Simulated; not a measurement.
The structure comes from a relaxation in the same program, started in the CdI2 type, and has space group P-3m1. Whether it is a known phase or the ground state wasn't checked.

An input for NbTe2 and the output that it gave: DFT, PBE, all-electron LAPW, scalar-relativistic.

Command: `dft run input.yaml --threads 1 --pin off --max-ram 3072MiB --backend cpu --events-out ev --progress --plain --runs-dir out` The run took about 110 s on 1 thread of a shared machine.

```yaml
crystal:
  lattice:
    - [3.6829017443, 0.0, 0.0]
    - [-1.8414508721, 3.1894864702, 0.0]
    - [0.0, 0.0, 7.3951801181]
  atoms:
    - { symbol: Nb, position: [0.0, 0.0, 0.0] }
    - { symbol: Te, position: [0.3333333333, 0.6666666667, 0.2493009721] }
    - { symbol: Te, position: [0.6666666667, 0.3333333333, 0.7506990279] }
kpoints:
  mp_grid: { grid: [12, 12, 7] }
  band_path:
    path:
      - [0.0, 0.0, 0.0]
      - [0.5, 0.0, 0.0]
      - [0.3333333333, 0.3333333333, 0.0]
      - [0.0, 0.0, 0.0]
      - [0.0, 0.0, 0.5]
      - [0.5, 0.0, 0.5]
      - [0.3333333333, 0.3333333333, 0.5]
      - [0.0, 0.0, 0.5]
      - [0.5, 0.0, 0.5]
    npoints: 14
scf:
  occupations: { method: fermi_dirac, width: 0.03 }
hamiltonian:
  xc: pbe
  pseudopotentials: { kind: all_electron, lapw: { basis_error: 0.001 } }
output:
  forces: true
  stress: true
  eigenvalues: true
  populations: true
  dos: { projected: true, de: 0.2, e_range: [-14, 8] }
```

The log:

```
Nb: projections on atomic orbitals take those of the free atom 1s2 2s2 2p6 3s2 3p6 3d10 4s2 4p6 4d4 5s1, of charge +0.00 (hamiltonian.pseudopotentials.projection_atoms)
Te: projections on atomic orbitals take those of the free atom 1s2 2s2 2p6 3s2 3p6 3d10 4s2 4p6 4d10 5s2 5p4, of charge +0.00 (hamiltonian.pseudopotentials.projection_atoms)
LAPW: plane waves up to 7.864 Å⁻¹, error target 1.0e-3 eV per atom; small_component_spin mean_spin; Nb in spheres of 1.385 Å, 29 of its electrons in bands, Dirac shells []; Te in spheres of 1.429 Å, 24 of its electrons in bands, Dirac shells []
Engine: dft
Pseudopotentials: kind: all_electron
Pseudopotential: Nb, LAPW, valence charge 29, Koelling and Harmon's equation, gaussian nucleus
Pseudopotential: Te, LAPW, valence charge 24, Koelling and Harmon's equation, gaussian nucleus
Functional definition: PBE
  parameter kappa = 0.804
  parameter beta = 0.06672455060314922
  exchange = pbe_x(kappa = kappa, mu = beta*pi^2/3)
  correlation = pbe_c(beta = beta)
Crystal: 3 atoms, lattice volume = 86.868 Å³
Basis set: ecut = 235.60688199029426 eV, 697 PW (Γ), exchange–correlation at level 2
Bands: 47, of which v1, the nominal top of the filled ones, is band 39 counted from 1 (38 counted from 0)
Symmetry: 12 space group operations
Space group: P-3m1 (ITA 164), of the structure as read, at distance tolerance 4.4e-5 Å
k-points: 112 of 1008
Non-local potential: Nb, projectors of the file, none
Non-local potential: Te, projectors of the file, none
Initial density: superposition of atomic densities (chi_scale 0.1, normalization cell, long waves kept (reshape's long-wave potential 0.25 eV rms))
Initial wavefunctions: plane waves of lowest kinetic energy (no species holds an atomic orbital)
Functional: x = pbe(κ = 0.804, μ = 0.2195149727645171), c = pbe(β = 0.06672455060314922)
iter 1 solved again at ethr=2.36e-3 eV; its pass at ethr=1.00e-1 eV (dr2=1.82e0 eV) is discarded
SCF iter   1: F=—  HF=-473716.547063 eV  |F-HF|=—  |Δ(HF+E_count)|=         —  Δρ=3.61e-2  dr2=1.82e0  ethr=2.36e-3  ⟨swp⟩=2.0  Hψ=33907  notcnv=0
preconditioner: auto → LDOS  [metal: Δε(μ)=0.035 eV  Ē_g=9.167 eV  σ=0.030 eV  W_gap=0.27  n_scr=36 (ndim 8)  ℏωp=16.4 eV  f_vac=0.132  D(μ)=1.80/eV (n_scr^D=4)  β→1.0]
SCF iter   2: F=—  HF=-473715.870083 eV  |F-HF|=—  |Δ(HF+E_count)|=   6.77e-1  Δρ=1.59e-2  dr2=2.62e-1  ethr=2.36e-3  ⟨swp⟩=3.0  Hψ=16784  notcnv=0
SCF iter   3: F=—  HF=-473715.771929 eV  |F-HF|=—  |Δ(HF+E_count)|=   9.82e-2  Δρ=7.19e-3  dr2=6.73e-2  ethr=3.40e-4  ⟨swp⟩=3.0  Hψ=17414  notcnv=0
SCF iter   4: F=—  HF=-473715.734676 eV  |F-HF|=—  |Δ(HF+E_count)|=         —  Δρ=2.14e-3  dr2=7.81e-3  ethr=8.74e-5  ⟨swp⟩=2.0  Hψ=16467  notcnv=0
the basis was enlarged: its passes take 480.9 KiB over the memory plan, 1 of 1 planned eigensolver slots
iter 5 solved again at ethr=6.19e-7 eV; its pass at ethr=1.01e-5 eV (dr2=4.76e-4 eV) is discarded
SCF iter   5: F=—  HF=-473715.732490 eV  |F-HF|=—  |Δ(HF+E_count)|=   2.19e-3  Δρ=3.77e-4  dr2=4.77e-4  ethr=6.19e-7  ⟨swp⟩=2.0  Hψ=26276  notcnv=0
SCF iter   6: F=—  HF=-473715.732450 eV  |F-HF|=—  |Δ(HF+E_count)|=   4.03e-5  Δρ=1.15e-4  dr2=2.27e-5  ethr=6.19e-7  ⟨swp⟩=2.0  Hψ=15545  notcnv=0
SCF iter   7: F=—  HF=-473715.732455 eV  |F-HF|=—  |Δ(HF+E_count)|=   5.22e-6  Δρ=2.30e-5  dr2=4.26e-7  ethr=2.95e-8  ⟨swp⟩=2.0  Hψ=15545  notcnv=0
SCF iter   8: F=-473715.732455 eV  HF=-473715.732455 eV  |F-HF|=1.94e-8  |Δ(HF+E_count)|=   2.40e-7  Δρ=3.91e-6  dr2=1.26e-8  ethr=5.53e-10  ⟨swp⟩=3.0  Hψ=16278  notcnv=0
SCF 1 converged in 8 iterations: F = -473715.732455 eV  dr2 = 1.26e-8
NSCF: frozen V_eff on 113 k-points
SCF converged after 8 iterations
Free energy (F): -473715.732455 eV
Harris-Foulkes:  -473715.732455 eV  (|F-HF|=1.94e-8)
Internal energy: -473715.725523 eV  (E = F + TS)
E sigma→0 (E₀):  -473715.728989 eV
Entropy (-TS):   -0.006932 eV (-2.311 meV/atom)
Fermi energy:    12.448993 eV
--- Per-component energies (eV) ---
  E_band       = -6098.283448
  E_kinetic    = 498051.187149
  E_xc         = -12822.516082
  E_electrostatic = -958944.396590  (all electrons and nuclei)
  E_smearing   = -0.006932  (= −TS)
  E_closure    = 0.000000  (closes the sum)
  E_atoms      = -473698.019698  (free atoms, spherical and without spin; not in F)
  Σ components = -473715.732455   (vs F -473715.732455, Δ=0.00e0)
  Basis errors (estimates in eV, not in F): energy 4.1e-4 per atom: plane waves 3.7e-4 (2.0e-4 summed), levels above the bands 6.5e-109, relativity 5.7e-8, radial functions 3.8e-5, core shells 3.0e-7; eigenvalues (radial functions only) 1.2e-6; not estimated: angular momenta, meshes, grids; target (lapw.basis_error) 1.0e-3; muffin-tin radii Nb 1.385 Å, Te 1.429 Å
--- Forces (eV/Å), atoms counted from 1 ---
  atom   1  Nb     0.00000000    -0.00000000    -0.00000000
  atom   2  Te     0.00000000     0.00000000    -0.00230058
  atom   3  Te     0.00000000    -0.00000000     0.00230058
  max |Σ_I F_I| component: 2.31e-18 eV/Å
--- Stress (GPa, compression-positive) ---
        0.005450      -0.000000       0.000000
       -0.000000       0.005450       0.000000
        0.000000       0.000000      -0.010088
  P = ⅓ Tr σ = 0.0003 GPa (0.003 kbar)
--- Band table (eV; the first three rows and the last of 112) ---
  k-point 0: bands = ["-331.3589", "-331.3589", "-331.3367", "-180.9448", "-180.9448", "-180.9283", "-180.9219", "-180.9219", "-146.8402", "-146.8402", "-96.8960", "-96.8960", "-96.8960", "-96.8960", "-96.8497", "-96.8497", "-42.9224", "-24.2495", "-24.2495", "-24.2470", "-24.2470", "-24.2103", "-24.2103", "-24.2100", "-24.2100", "-24.1936", "-24.1921", "-18.9624", "-18.9624", "-18.9496", "-0.0219", "0.9868", "7.1650", "10.4249", "10.4249", "11.4802", "11.9569", "12.5373", "12.5373", "13.5575", "13.5575", "16.0593", "16.0593", "17.5421", "17.9552", "20.7221", "20.7221"]
  k-point 1: bands = ["-331.3589", "-331.3589", "-331.3367", "-180.9448", "-180.9448", "-180.9283", "-180.9219", "-180.9219", "-146.8402", "-146.8402", "-96.8960", "-96.8960", "-96.8960", "-96.8960", "-96.8497", "-96.8497", "-42.9224", "-24.2495", "-24.2495", "-24.2470", "-24.2470", "-24.2104", "-24.2104", "-24.2100", "-24.2100", "-24.1935", "-24.1922", "-18.9624", "-18.9624", "-18.9496", "0.0046", "0.9433", "7.2844", "10.4277", "10.4277", "10.9838", "12.2915", "12.5366", "12.5366", "13.5383", "13.5383", "16.0937", "16.0937", "17.7145", "18.0527", "20.7360", "20.7360"]
  k-point 2: bands = ["-331.3589", "-331.3589", "-331.3367", "-180.9448", "-180.9448", "-180.9283", "-180.9219", "-180.9219", "-146.8402", "-146.8402", "-96.8960", "-96.8960", "-96.8960", "-96.8960", "-96.8497", "-96.8497", "-42.9224", "-24.2495", "-24.2495", "-24.2470", "-24.2470", "-24.2105", "-24.2105", "-24.2098", "-24.2098", "-24.1933", "-24.1924", "-18.9624", "-18.9624", "-18.9496", "0.0739", "0.8368", "7.6034", "10.2674", "10.4339", "10.4339", "12.5353", "12.5353", "12.5971", "13.4962", "13.4962", "16.1706", "16.1706", "17.9085", "18.5704", "20.5314", "20.7625"]
  k-point 111: bands = ["-331.3589", "-331.3589", "-331.3367", "-180.9448", "-180.9448", "-180.9283", "-180.9219", "-180.9219", "-146.8402", "-146.8402", "-96.8960", "-96.8960", "-96.8960", "-96.8960", "-96.8497", "-96.8497", "-42.9127", "-24.2461", "-24.2407", "-24.2407", "-24.2399", "-24.2145", "-24.2145", "-24.2138", "-24.2108", "-24.1861", "-24.1861", "-19.0529", "-19.0529", "-18.9053", "1.9608", "1.9608", "8.2959", "8.3290", "8.3290", "9.3608", "9.9202", "9.9202", "13.3040", "13.3040", "13.7098", "15.8597", "15.8597", "18.0004", "18.5436", "18.5436", "19.0025"]
--- Löwdin populations: 3 sites ---
  site symbol       q [e]
     0     Nb     40.9027
     1     Te     51.9682
     2     Te     51.9682
  spilling = 0.001110 (of n_electrons = 145.000000)
```

Spin polarisation is left out, and whether a magnetic state lies lower isn't shown here.
